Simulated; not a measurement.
Input

```yaml
crystal:
  lattice:
    - [4.8621080079, 0.0, 0.0]
    - [-2.4310540039, 4.2107090508, 0.0]
    - [0.0, 0.0, 2.8454637851]
  atoms:
    - { symbol: Li, position: [0.0, 1.0, 0.0] }
    - { symbol: Li, position: [0.3333333333, 0.6666666667, 0.5] }
    - { symbol: Li, position: [0.6666666667, 0.3333333333, 0.5] }
hamiltonian:
  xc: pbesol
  pseudopotentials:
    kind: paw
    paw:
      Li: "pseudopotentials/Li.paw"
basis:
  ecutwfc: 420
  fft_grid_basis: typed
kpoints:
  mp_grid: { grid: [8, 8, 12], shift: [0, 0, 0] }
magnetization:
  spin_polarized: false
scf:
  occupations: { method: fermi_dirac, width: 0.1 }
  lower_state_search: "off"
output:
  stress: true
```

Output

```
Warning: the record states the generating functional pbe (its physics header spells it `PBE`), which answers neither for hamiltonian.xc's functional nor for the pbesol family's — results may be inconsistent (PPs are generated against a specific XC)
Engine: dft, aarch64-unknown-linux-gnu
Pseudopotentials: kind: paw
Pseudopotential: Li, paw, valence charge 3, recommended cutoff 420 eV (normal) 
Functional definition: PBEsol
  exchange = pbesol_x
  correlation = pbesol_c
Crystal: 3 atoms, lattice volume = 58.255 Å³
Basis set: ecut = 420 eV, 1143 PW (Γ)
Bands: 9, of which v1, the nominal top of the filled ones, is band 5 counted from 1 (4 counted from 0)
Symmetry: 24 space group operations
Space group: P6/mmm (ITA 191), of the structure as read, at distance tolerance 3.9e-5 Å
k-points: 70 of 768
Non-local potential: Li, projectors of the file, l = 0: 3, l = 1: 2, l = 2: 1
PAW form: soft (Blöchl's): semilocal exchange-correlation on the pseudo side does not see the compensation charge
PAW one-centre angular grid: Li, 110 points (default); XC on 64 Gauss nodes
Initial density: superposition of atomic densities (neutral atoms: chi_scale 0, normalization atom), corrected by the library's trained network
Initial wavefunctions: pseudopotential atomic-orbital guess
Functional: x = pbesol(κ = 0.804, μ = 0.12345679012345678), c = pbesol(β = 0.046)
SCF iter   1: F=—  HF=-608.978209 eV  |F-HF|=—  |Δ(HF+E_count)|=         —  Δρ=1.80e-3  dr2=1.80e-3  ethr=1.77e-3  ⟨swp⟩=4.0  Hψ=3645  notcnv=0
SCF iter   2: F=—  HF=-608.976377 eV  |F-HF|=—  |Δ(HF+E_count)|=   1.83e-3  Δρ=9.48e-4  dr2=7.57e-4  ethr=2.00e-5  ⟨swp⟩=2.0  Hψ=1412  notcnv=0
SCF iter   3: F=—  HF=-608.975923 eV  |F-HF|=—  |Δ(HF+E_count)|=   4.54e-4  Δρ=8.05e-5  dr2=7.03e-6  ethr=8.42e-6  ⟨swp⟩=2.4  Hψ=950  notcnv=0
SCF iter   4: F=—  HF=-608.975920 eV  |F-HF|=—  |Δ(HF+E_count)|=   2.89e-6  Δρ=2.59e-5  dr2=5.77e-7  ethr=7.82e-8  ⟨swp⟩=1.8  Hψ=751  notcnv=0
iter 5 did not close the SCF: its close was put off for the readings that it lacked (scf_convergence_deferred on its scf_iter line)
SCF iter   5: F=-608.975920 eV  HF=-608.975920 eV  |F-HF|=1.87e-9  |Δ(HF+E_count)|=   5.40e-8  Δρ=3.97e-6  dr2=1.25e-8  ethr=6.41e-9  ⟨swp⟩=1.0  Hψ=629  notcnv=0
SCF iter   6: F=-608.975920 eV  HF=-608.975920 eV  |F-HF|=2.58e-11  |Δ(HF+E_count)|=   2.31e-9  Δρ=3.28e-7  dr2=8.01e-11  ethr=1.39e-10  ⟨swp⟩=2.0  Hψ=1723  notcnv=0
SCF 1 converged in 6 iterations: F = -608.975920 eV  dr2 = 8.01e-11
SCF converged after 6 iterations
Free energy (F): -608.975920 eV
Harris-Foulkes:  -608.975920 eV  (|F-HF|=2.58e-11)
Internal energy: -608.928159 eV  (E = F + TS)
E sigma→0 (E₀):  -608.952040 eV
Entropy (-TS):   -0.047761 eV (-15.920 meV/atom)
Fermi energy:    1.158955 eV
--- Per-component energies (eV) ---
  E_band       = -268.965811
  E_kinetic    = 63.984946
  E_local      = -392.405508  (includes V_loc(G=0)·N_el)
  E_nonlocal   = -99.534400
  E_hartree    = 116.256596
  E_xc         = -29.884815
  E_vxc        = -38.700209  (∫ρ·V_xc dr)
  E_paw        = -58.780220  (= ΣΔE_a)
  E_vpaw       = -34.823925  (= ΣTr[D̂ρ^β])
  E_aug_tail   = 0.000046  (compensation charges beyond the density's cutoff)
  E_ewald      = -208.564803
  E_smearing   = -0.047761  (= −TS)
  E_closure    = -0.000000  (closes the sum)
  Σ components = -608.975920   (vs F -608.975920, Δ=0.00e0)
--- Stress (GPa, compression-positive) ---
        0.570694      -0.000000      -0.000000
       -0.000000       0.570694      -0.000000
       -0.000000      -0.000000       0.728278
  P = ⅓ Tr σ = 0.6232 GPa (6.232 kbar)
```

Command:

```sh
dft run input.yaml --threads 2 --pin off --max-ram 5120MiB --backend cpu --events-out ev --progress --plain --runs-dir out
```

On 2 threads of Arm Neoverse V2 (shared host) this took about 0.91 s of wall time and 1.7 s of CPU time.
